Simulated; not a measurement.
A field-response calculation (clamped ions) of a 10-atom cell of Sr2ZrGeO6 built on the cubic perovskite structure (relaxed group P4/mmm) with a PAW code, at the level r2SCAN. The cell was relaxed beforehand with r2SCAN.

Input file:
```yaml
crystal:
  lattice:
    - [4.0364938856, 0.0, 0.0]
    - [0.0, 4.0364938856, 0.0]
    - [0.0, 0.0, 7.8153180536]
  atoms:
    - { symbol: Sr, position: [0.0, 0.0, 0.7315881303] }
    - { symbol: Zr, position: [0.5, 0.5, 0.0] }
    - { symbol: O, position: [0.0, 0.5, 0.0] }
    - { symbol: O, position: [0.5, 0.0, 0.0] }
    - { symbol: O, position: [0.5, 0.5, 0.7314543246] }
    - { symbol: Sr, position: [0.0, 0.0, 0.2684118697] }
    - { symbol: Ge, position: [0.5, 0.5, 0.5] }
    - { symbol: O, position: [0.0, 0.5, 0.5] }
    - { symbol: O, position: [0.5, 0.0, 0.5] }
    - { symbol: O, position: [0.5, 0.5, 0.2685456754] }
kpoints:
  mp_grid: { grid: [6, 6, 4] }
hamiltonian:
  xc: r2scan
scf:
  occupations: { method: fixed }
dielectric: {}
```

Run as `dft run input.yaml --threads 4 --pin off --max-ram 6451MiB --backend cpu --events-out ev --progress --plain --runs-dir out`. It took 96 s on 4 threads of Intel(R) Xeon(R) Platinum 8488C (Sapphire Rapids), on a shared host; peak host memory 2.7 GiB.

The output, standing remarks left out:
```
Functional definition: r2SCAN
Crystal: 10 atoms, lattice volume = 127.337 Å³
Basis set: ecut = 500 eV, 3261 PW (Γ)
Bands: 51, of which v1, the nominal top of the filled ones, is band 41 counted from 1 (40 counted from 0)
Symmetry: 16 space group operations
k-points: 56 of 144 (irreducible under 2 space group operations, time reversal used)
preconditioner: auto → Resta (q_TF=auto, 2.535 Å⁻¹)  ε∞=3.3  [insulator: Δε(μ)=2.943 eV  ℏωp=28.7 eV]
SCF converged after 11 iterations
Free energy (F): -19033.890848 eV
Fermi energy:    9.356864 eV
--- Band table (eV; the first three rows and the last of 56) ---
  k-point 0: bands = […, 8.2931, 8.5360, 8.5360, 8.5504, 8.9566, 8.9566, 12.2354, 13.4187, 14.0123, 14.0123, …]
  k-point 1: bands = […, 8.1663, 8.2537, 8.5234, 8.5234, 8.9370, 8.9370, 12.7696, 13.4220, 14.1042, 14.1042, …]
  k-point 2: bands = […, 7.9139, 7.9535, 8.5106, 8.5106, 8.9193, 8.9193, 13.3288, 13.4254, 14.1978, 14.1978, …]
  k-point 55: bands = […, 8.2134, 8.2134, 8.9537, 8.9537, 9.2612, 9.2885, 15.8299, 15.8299, 16.5451, 17.1328, …]
--- Dielectric response (ions clamped): 3 representative field directions + reference, inside a basis on a mesh of 144 k-points ---
  ε∞ (high-frequency dielectric tensor):
        4.222225     0.000000     0.000000
        0.000000     4.222225     0.000000
        0.000000     0.000000     4.097094
  Born effective charges Z* (e; rows j = field, columns β = displacement):
    site 0:
         2.53661    0.00000    0.00000
         0.00000    2.53661    0.00000
         0.00000    0.00000    2.51920
    site 1:
         6.21502    0.00000    0.00000
         0.00000    6.21502    0.00000
         0.00000    0.00000    5.50265
    site 2:
        -5.01455    0.00000    0.00000
         0.00000   -1.79075    0.00000
         0.00000    0.00000   -1.78823
    site 3:
        -1.79075    0.00000    0.00000
         0.00000   -5.01455    0.00000
         0.00000    0.00000   -1.78823
    site 4:
        -1.87273    0.00000    0.00000
         0.00000   -1.87273    0.00000
         0.00000    0.00000   -3.76954
    site 5:
         2.53661    0.00000    0.00000
         0.00000    2.53661    0.00000
         0.00000    0.00000    2.51920
    site 6:
         4.76583    0.00000    0.00000
         0.00000    4.76583    0.00000
         0.00000    0.00000    4.15862
    site 7:
        -3.54234    0.00000    0.00000
         0.00000   -1.96097    0.00000
         0.00000    0.00000   -1.79206
    site 8:
        -1.96097    0.00000    0.00000
         0.00000   -3.54234    0.00000
         0.00000    0.00000   -1.79206
    site 9:
        -1.87273    0.00000    0.00000
         0.00000   -1.87273    0.00000
         0.00000    0.00000   -3.76954
  ε∞ is read to err by 2.5e-2, Z* by 3.0e-2 e
```

The rows of the band table are 0: (0, 0, 0) = Γ, 1: (0, 0, 1/4), 2: (0, 0, -1/2) = Z, 55: (-1/2, -1/2, -1/2) = A.

ε∞: 4.22 along x and y, 4.10 along z. Born charges, averaged over directions: Sr +2.53, Zr +5.98, O -2.86 to -2.43, Ge +4.56 e.

The calculation is spin-unpolarised, and the structure need not be a phase that has been made.

Spin-orbit coupling is left out.
